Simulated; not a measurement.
## AgBr: what relativity and spin–orbit coupling change

```xyz
2
Lattice="0.0000 3.1565 3.1565 3.1565 0.0000 3.1565 3.1565 3.1565 0.0000" Properties=species:S:1:pos:R:3 pbc="T T T"
Ag    0.0000    0.0000    0.0000
Br    1.5783    1.5783    1.5783
```

Atom numbers follow the list: Ag1, Br2.

The cell was built from the zincblende type and relaxed in the same program, and has space group F-43m; it needn't be a known or the stable phase.

One fixed cell is solved with PBE by PAW with the default files under different relativistic treatments. Pressure is positive in compression.

Numerical set-up: a Γ-centred 10×10×10 k mesh, Fermi–Dirac smearing of 0.05 eV, cutoff 420 eV, no spin polarisation.

```tsv
setting	P (GPa)	gap over the k mesh and a high-symmetry path (eV)	lowest level at Γ above −25 eV, from the valence-band top or, without a gap, the Fermi level (eV)
scalar-relativistic	-0.02	?	-14.49
with spin–orbit coupling	-0.04	?	-14.55
```

Question: What belongs in the row "scalar-relativistic", column "gap over the k mesh and a high-symmetry path (eV)"?

Answer: 1.13.

Question: What belongs in the row "with spin–orbit coupling", column "gap over the k mesh and a high-symmetry path (eV)"?

Answer: 1.06.

Cost: of two timed runs behind this (inputs of 2 atoms), the shorter took 22 s of wall time and the longer 31 s, on one thread of Arm Neoverse V2 (where recorded). Launch command of the longer: `dft run input.yaml --threads 1 --pin off --max-ram 2048MiB --backend cpu --events-out ev --progress --plain --runs-dir out`. Some hosts were shared, so the times are rough. The program was a development build.
